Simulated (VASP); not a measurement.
# SnSe₂: gap renormalisation by q mesh

SnSe₂, P-3m1 (no. 164), 3 atoms in the cell. LDA, electron-phonon self-energy by perturbation theory (Fan-Migdal and Debye-Waller); PAW potentials Sn_d, Se (LDA set).

Variation: series of q meshes; Supercell: 2 × 2 × 1.

## Input

INCAR.step1:
```
SYSTEM = SnSe2
ALGO = Normal
EDIFF = 1E-8
EDIFFG = -0.001
EFERMI = MIDGAP
ENCUT = 320
GGA = CA
IBRION = 2
ISIF = 3
ISMEAR = 0
LASPH = .True.
LCHARG = .False.
LREAL = .False.
LWAVE = .False.
NELM = 100
NSW = 60
PREC = Accurate
SIGMA = 0.01
```

INCAR.step2, as INCAR.step1 but for:
```
- EDIFFG = -0.001
- IBRION = 2
- ISIF = 3
- NSW = 60
+ LEPSILON = .True.
```

INCAR.step3:
```
SYSTEM = SnSe2
ALGO = Normal
EDIFF = 1E-6
EFERMI = MIDGAP
ELPH_POT_GENERATE = .True.
ELPH_POT_LATTICE = 3.8010694897 0.0000000000 -0.0000000000 -1.9005347449 3.2918227396 0.0000000000 0.0000000000 0.0000000000 5.8661666464
ENCUT = 320
GGA = CA
IBRION = 6
ISMEAR = 0
KPAR = 4
LASPH = .True.
LCHARG = .False.
LREAL = .False.
LWAVE = .False.
NELM = 100
NFREE = 2
NSW = 1
PHON_BORN_CHARGES = 5.25524 0.00000 0.00000 0.00000 5.25524 0.00000 0.00000 0.00000 2.73896 -2.62762 0.00000 0.00000 0.00000 -2.62762 0.00000 0.00000 0.00000 -1.36948 -2.62762 0.00000 0.00000 0.00000 -2.62762 0.00000 0.00000 0.00000 -1.36948
PHON_DIELECTRIC = 14.92958 0.00000 0.00000 0.00000 14.92958 0.00000 0.00000 0.00000 17.47503
POTIM = 0.015
PREC = Accurate
SIGMA = 0.01
```

INCAR.step4:
```
SYSTEM = SnSe2
  PREC = Accurate
  ENCUT = 320
  EDIFF = 1E-8
  LREAL = .False.
  LASPH = .True.
  LWAVE = .False.
  LCHARG = .False.
  ALGO = Normal
  NELM = 100
  ISMEAR = 0
  SIGMA = 0.01
  EFERMI = MIDGAP
  GGA = CA
  ELPH_MODE = RENORM
  ELPH_IGNORE_IMAG_PHONONS = .True.
  ELPH_SELFEN_TEMPS = 0
  ELPH_SELFEN_DELTA = 0.01
  KPAR = 8
  ELPH_NBANDS = -2
```

KPOINTS.step1:
```
k-points
0
Gamma
  9 9 5
```

KPOINTS.step2:
```
k-points
0
Gamma
  10 10 6
```

KPOINTS.step3:
```
Automatic mesh
0
Gamma
  2 2 3
  0 0 0
```

KPOINTS.step4:
```
k-points
0
Gamma
  6 6 3
```

KPOINTS_ELPH.step4:
```
Automatic mesh
0
Gamma
  4 4 2
  0 0 0
```

KPOINTS_ELPH.step5:
```
Automatic mesh
0
Gamma
  5 5 3
  0 0 0
```

KPOINTS_ELPH.step6:
```
Automatic mesh
0
Gamma
  6 6 4
  0 0 0
```

KPOINTS_ELPH.step7:
```
Automatic mesh
0
Gamma
  8 8 4
  0 0 0
```

KPOINTS_ELPH.step8:
```
Automatic mesh
0
Gamma
  10 10 5
  0 0 0
```

POSCAR.step1:
```
SnSe2
1.0
    3.8110000000      0.0000000000      0.0000000000
   -1.9055000000      3.3004228138      0.0000000000
    0.0000000000      0.0000000000      6.1360000000
Sn Se
1 2
Direct
    0.0000000000      0.0000000000      0.0000000000
    0.6666666667      0.3333333333      0.7510000000
    0.3333333333      0.6666666667      0.2490000000
```

POSCAR.step2:
```
Sn Se
 1.0000000000000000
     3.8010694897052257    0.0000000000000000   -0.0000000000000001
    -1.9005347448526129    3.2918227396123907    0.0000000000000000
    -0.0000000000000000    0.0000000000000003    5.8661666464354774
 Sn  Se
   1   2
Direct
  0.0000000000000000  0.0000000000000000  0.0000000000000000
  0.6666666667000031  0.3333333332999970  0.7309457613447423
  0.3333333332999970  0.6666666667000030  0.2690542386552577
```

POSCAR.step3:
```
Sn Se
 1.0000000000000000
     7.6021389794104515    0.0000000000000000    0.0000000000000000
    -3.8010694897052257    6.5836454792247814    0.0000000000000000
     0.0000000000000000    0.0000000000000000    5.8661666464354774
 Sn  Se
   4   8
Direct
  0.0000000000000000  0.0000000000000000  0.0000000000000000
  0.0000000000000000  0.4999999999999999  0.0000000000000000
  0.4999999999999999  0.0000000000000000  0.0000000000000000
  0.4999999999999999  0.4999999999999999  0.0000000000000000
  0.3333333333500016  0.1666666666499985  0.7309457613447423
  0.3333333333500016  0.6666666666499986  0.7309457613447423
  0.8333333333500016  0.1666666666499985  0.7309457613447423
  0.8333333333500016  0.6666666666499986  0.7309457613447423
  0.1666666666499985  0.3333333333500015  0.2690542386552577
  0.1666666666499985  0.8333333333500015  0.2690542386552577
  0.6666666666499985  0.3333333333500015  0.2690542386552577
  0.6666666666499985  0.8333333333500015  0.2690542386552577
```

Commands (each step's output is kept before the next begins):
```
cat potpaw_LDA.64/Sn_d/POTCAR potpaw_LDA.64/Se/POTCAR > POTCAR
cp INCAR.step1 INCAR
cp KPOINTS.step1 KPOINTS
cp POSCAR.step1 POSCAR
mpirun -np 8 vasp_std > vasp.out
cp CONTCAR POSCAR
cp INCAR.step2 INCAR
cp KPOINTS.step2 KPOINTS
cp POSCAR.step2 POSCAR
mpirun -np 8 vasp_std > vasp.out
cp INCAR.step3 INCAR
cp KPOINTS.step3 KPOINTS
cp POSCAR.step3 POSCAR
mpirun -np 8 vasp_std > vasp.out
cp CONTCAR_ELPH POSCAR
cp INCAR.step4 INCAR
cp KPOINTS.step4 KPOINTS
cp KPOINTS_ELPH.step4 KPOINTS_ELPH
mpirun -np 8 vasp_std > vasp.out
cp CONTCAR_ELPH POSCAR
cp KPOINTS_ELPH.step5 KPOINTS_ELPH
mpirun -np 8 vasp_std > vasp.out
cp CONTCAR_ELPH POSCAR
cp KPOINTS_ELPH.step6 KPOINTS_ELPH
mpirun -np 8 vasp_std > vasp.out
cp CONTCAR_ELPH POSCAR
cp KPOINTS_ELPH.step7 KPOINTS_ELPH
mpirun -np 8 vasp_std > vasp.out
cp CONTCAR_ELPH POSCAR
cp KPOINTS_ELPH.step8 KPOINTS_ELPH
mpirun -np 8 vasp_std > vasp.out
```

## Result

- Zero-point change of the fundamental gap on the finest mesh (meV): -37

Zero-point change of the gap by mesh:

| mesh | fundamental (meV) | gap on the mesh, without the coupling (eV) |
|---|---|---|
| 4x4x2 | -65.5 | 0.645 |
| 5x5x3 | -63.2 | 0.287 |
| 6x6x4 | -55.0 | 0.478 |
| 8x8x4 | -47.3 | 0.383 |
| 10x10x5 | -37.0 | 0.259 |

Limits: Runs without spin-orbit coupling miss its shifts and splittings of the bands, which are large with heavy elements; in a polar crystal the result changes slowly with the q mesh; points of the mesh where the interpolated phonons come out imaginary (near Gamma, with a small supercell) are skipped; the gap is that between points of the mesh, which can miss the true band edges, and the mesh isn't shown to be converged; the force constants come from a small supercell.

VASP 6.6.1 took 1074 s on 8 cores (Intel Xeon Platinum 8259CL @ 2.50GHz (Skylake/Cascade Lake)), a shared host.
